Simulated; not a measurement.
CuO:

```
CELL_PARAMETERS angstrom
3.17550 0.00000 0.00000
0.00000 3.17550 0.00000
0.00000 0.00000 4.64953
ATOMIC_POSITIONS crystal
Cu 0.00000 0.00000 0.00000
Cu 0.50000 0.50000 0.00000
O 0.50000 0.00000 0.26700
O 0.00000 0.50000 0.73300
```

The cell was built by a generator and needn't be a form met in nature.

| Quantity | Value |
| --- | --- |
| Program | unnamed code |
| Task | relaxation of cell and atoms |
| Functional | PBEsol |
| Dispersion | D3(BJ) |
| Potentials or basis | built-in PAW |
| Cutoff | 420 eV (not typed: the program's choice for these potentials) |
| k mesh | 8 × 8 × 6 |
| Occupations | fermi-dirac, width 0.05 eV |
| Spin | no spin polarisation |

At the start: volume 11.72 Å³/atom.

How do energy, volume and symmetry change on relaxing?

It ends after 24 steps and the volume is 10.96 Å³/atom (-6.5 %); space group P4/mmm (No. 123, to 0.05 Å).

Step by step:
```tsv
step	energy change (eV)	largest force (eV/Å)	volume (Å³)
1	0.0000	1.3160	46.88
2	-0.5200	1.1046	47.30
3	-0.9704	0.8222	47.80
4	-1.3029	0.4952	47.73
5	-1.4966	0.2750	46.71
6	-1.6444	0.2547	44.90
7	-1.8077	0.3793	42.98
8	-1.9887	0.5023	40.96
9	-2.1223	0.4906	38.71
10	-2.2111	0.3716	38.86
11	-2.2979	0.3551	41.82
12	-2.3548	0.0061	42.71
13	-2.3604	0.0053	42.64
14	-2.3603	0.0008	42.67
15	-2.6690	0.0136	42.67
16	-2.7286	0.0246	43.65
17	-2.7344	0.0202	44.26
18	-2.7377	0.0085	43.96
19	-2.7386	0.0028	43.82
20	-2.7385	0.0005	43.84
21	-2.7386	0.0002	43.84
22	-2.7443	0.0002	43.84
23	-2.7443	0.0000	43.85
24	-2.7443	0.0000	43.85
```

Final structure:
```xyz
4
Lattice="3.8255 0.0000 0.0000 0.0000 3.8255 0.0000 0.0000 0.0000 2.9965" Properties=species:S:1:pos:R:3 pbc="T T T"
Cu    0.0000    0.0000    0.0000
Cu    1.9128    1.9128    0.0000
O     1.9128    0.0000   -0.0001
O     0.0000    1.9128    2.9965
```

Caveat: the plane-wave basis is chosen anew once the cell has moved, so the energies of steps on either side of that aren't comparable; the pressure holds a Pulay correction of +0.7 GPa for the finite cutoff; the run has no spin polarisation; pairwise dispersion overbinds metals, which lowers pressure and volume; the PAW data sets come from PBE, with cores solved anew for the run's functional, which leaves a small shift of forces and pressure.

The PBEsol+D3(BJ) cell relaxation behind this (4 atoms in its input) took 77 s of wall time on 2 threads of Arm Neoverse V1, with a peak memory of 0.38 GiB. Command: `dft run input.yaml --threads 2 --pin off --max-ram 5632MiB --backend cpu --events-out ev --progress --plain --runs-dir out`. The host was shared with other jobs. The program was a development build.
